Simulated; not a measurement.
Theory: DFT PBE, scalar-relativistic, plane waves, PAW. All cells share a 420 eV cutoff and Γ-centred k meshes spaced at most about 0.3 Å⁻¹ (about 0.25 or finer for metals, 2π included). No spin polarisation.

All energies are static (0 K, no zero-point motion).

Two forms of Ca₃Sn₃N₂ were relaxed alike.

A.

```xyz
8
Lattice="5.2879 0.0000 0.0000 0.0000 5.3661 0.0000 0.0000 0.0000 7.2787" Properties=species:S:1:pos:R:3 pbc="T T T"
Ca    0.0000    2.6830    3.6394
Ca    2.6439    0.0000    0.0000
Ca    2.6439    0.0000    3.6394
Sn    2.6439    2.6830    5.4658
Sn    2.6439    2.6830    1.8129
Sn    0.0000    2.6830    0.0000
N     0.0000    0.0000    4.2405
N     0.0000    0.0000    3.0382
```

B.

```xyz
8
Lattice="3.6773 0.0000 0.0000 0.0000 3.6773 0.0000 0.0000 0.0000 13.2456" Properties=species:S:1:pos:R:3 pbc="T T T"
Ca    0.0000    0.0000    0.0000
Ca    1.8387    1.8387   10.7803
Ca    1.8387    1.8387    2.4653
Sn    0.0000    0.0000    8.6830
Sn    0.0000    0.0000    4.5626
Sn    1.8387    1.8387    6.6228
N     0.0000    0.0000   10.8587
N     0.0000    0.0000    2.3869
```

Task: Which would you expect to be lower, and how large is the difference?

Result: B is lower, by 111 meV/atom. A has space group Pmmm (No. 47), 25.8 Å³/atom and no gap on its mesh; B has space group P4/mmm (No. 123), 22.4 Å³/atom and no gap. Counting Ca or Sn atoms around N (for each partner element, those within 1.25 times its shortest distance or 1.15 times the sum of covalent radii, where it is the nearest in units of that sum or under 1.3), A has N 4 and B has N 6. A holds N–N pairs (shortest 1.20 Å); in B the shortest N–N distance is 3.68 Å. The denser one is the lower, and pressure would at first widen the difference. In A, Ca on its first site is surrounded by 4 N at 2.75 Å, 4 Sn at 3.21 Å, 2 Sn at 3.64 Å and 4 Ca at 3.77 Å; Sn on a site of symmetry mm2 has 2 Sn at 3.21 Å, 6 Ca at 3.21–3.25 Å, 2 Sn at 3.63–3.65 Å and 4 N at 3.96 Å; N is surrounded by 1 N at 1.20 Å, 4 Ca at 2.71–2.75 Å, 6 Sn at 3.96–4.05 Å and 2 Ca at 4.03 Å; 3 more sites not described. In B, Ca on a site of symmetry 4/mmm is surrounded by 2 N at 2.39 Å and 12 Ca at 3.58–3.68 Å; around Sn on a site of symmetry 4mm lie 1 N at 2.18 Å, 4 Sn at 3.32 Å and 4 Ca at 3.34 Å; around N lie 1 Sn at 2.18 Å, 1 Ca at 2.39 Å and 4 Ca at 2.60 Å; 2 more sites not described. Both come from invented guesses. The lowest form computed isn't among them: it has space group P-3m1 (No. 164), 22.6 Å³/atom and lies 82 meV/atom below the best shown.

Cells relaxed within their symmetry can be saddle points. Some types were kept out of the candidates beforehand, so the set may lack a known form.
